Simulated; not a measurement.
# A strain series on SnI₂ (fluorite): epitaxial in the xy plane

SnI₂ built on the fluorite prototype, relaxed with r2SCAN, then strained (epitaxial in the xy plane; changes of length per length, axes as in the cell below) with the atoms relaxed again within the symmetry that is left. It is cubic, Fm-3m (No. 225); conventional cell a = 7.829 Å, 39.99 Å³ an atom. Sn has 8 I at 3.39 Å; I has 4 Sn at 3.39 Å. Simulation only: spin-unpolarised, and no claim that this is the phase found in nature.

```
CELL_PARAMETERS angstrom
0.00000 3.91440 3.91440
3.91440 0.00000 3.91440
3.91440 3.91440 0.00000
ATOMIC_POSITIONS crystal
Sn 0.00000 0.00000 0.00000
I 0.25000 0.25000 0.25000
I 0.75000 0.75000 0.75000
```

Gaps are the least over each mesh (PBE 6×6×6, r2SCAN 6×6×6 when unstrained) and the special points, which keep their unstrained names; stress is the change from the unstrained cell, compression positive.

| strain (%) | free normal strain (%) | gap, PBE (eV) | gap, r2SCAN (eV) | edges, r2SCAN | in-plane stress, r2SCAN (GPa) | energy rise, r2SCAN (meV/atom) |
| --- | --- | --- | --- | --- | --- | --- |
| -5.0 | +2.27 | 1.065 | 1.358 | X → Γ–X (0.44) | +4.26 | 48.7 |
| -1.5 | +0.58 | 1.353 | 1.659 | X → Γ–X (0.46) | +1.10 | 4.0 |
| 0.0 | 0.00 | 1.445 | 1.754 | X → Γ–X (0.47) | 0.00 | 0.0 |
| +3.6 | -1.11 | 1.177 | 1.463 | X → Γ–X (0.51) | -2.14 | 20.6 |

Between zero and the nearest strains the slope of the r2SCAN gap against strain is +0.063 eV per percent for negative and -0.081 for positive strain; it falls either way, as happens when edge states split or other valleys take over.

No spin-orbit coupling is included; it can move band edges with weight on the heavy atoms by tenths of an eV.

Where an edge lies off the special points, it is a point of the mesh or the k point where a search put PBE's edge or least direct gap, reused for the other functionals, whose own edges may lie a little apart.

Wall-clock times with 3 atoms in the input: PBE single point (4 runs), 1.3 to 2.2 s each; r2SCAN single point (4 runs), 3.3 to 5.8 s each. They ran on 4 threads of Arm Neoverse V1 or Intel Xeon Platinum 8488C (Sapphire Rapids). Launch command of the longest: `dft run input.yaml --threads 4 --pin off --max-ram 3686MiB --backend cpu --events-out ev --progress --plain --runs-dir out`. The times give a sense of scale, and aren't a controlled comparison. The hosts were shared, so the times are rough. The program was a development build.
